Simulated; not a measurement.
# Relaxing nickel (simple cubic)

These are results of an electronic-structure code, DFT, PBE, plane waves (420 eV) with PAW, scalar-relativistic, not measurements.

k-point mesh 14×14×14, Fermi-Dirac smearing 0.05 eV, starting moments 0.80 μB. Cell and atoms relax.

Starting structure:

```
Ni
1.0
     2.27759    0.00000    0.00000
     0.00000    2.27759    0.00000
     0.00000    0.00000    2.27759
Ni
1
Direct
  0.00000 0.00000 0.00000
```

What cell does the relaxation end in?

Pm-3m (spin ignored) with a = 2.328 Å; 12.62 Å³ per atom against 11.81 at the start (6.8 %).

How much energy does the relaxation gain?

26.2 meV per atom.

Path of the relaxation (the plane waves are chosen anew near the end, which can shift the energy a little):

```json
{"step": "0", "E − E(final) (meV/atom)": "26.23", "V (Å³/atom)": "11.815", "P (GPa)": "11.13", "max force (eV/Å)": "0.000"}
{"step": "1", "E − E(final) (meV/atom)": "7.55", "V (Å³/atom)": "12.179", "P (GPa)": "5.58", "max force (eV/Å)": "0.000"}
{"step": "2", "E − E(final) (meV/atom)": "0.37", "V (Å³/atom)": "12.570", "P (GPa)": "0.61", "max force (eV/Å)": "0.000"}
{"step": "3", "E − E(final) (meV/atom)": "0.29", "V (Å³/atom)": "12.622", "P (GPa)": "0.01", "max force (eV/Å)": "0.000"}
{"step": "4", "E − E(final) (meV/atom)": "0.00", "V (Å³/atom)": "12.622", "P (GPa)": "-0.01", "max force (eV/Å)": "0.000"}
```

Which magnetic state does it end in?

ferromagnetic, net 0.52 μB per atom; moments 0.54 μB.

Time and hardware: the PBE relaxation behind this needed 41 s of wall time on one thread of Intel Xeon Platinum 8259CL (Skylake/Cascade Lake). The command was `dft run input.yaml --threads 1 --pin off --max-ram 3584MiB --backend cpu --events-out ev --progress --plain --runs-dir out`. The host was shared with other jobs. The program was a development build.
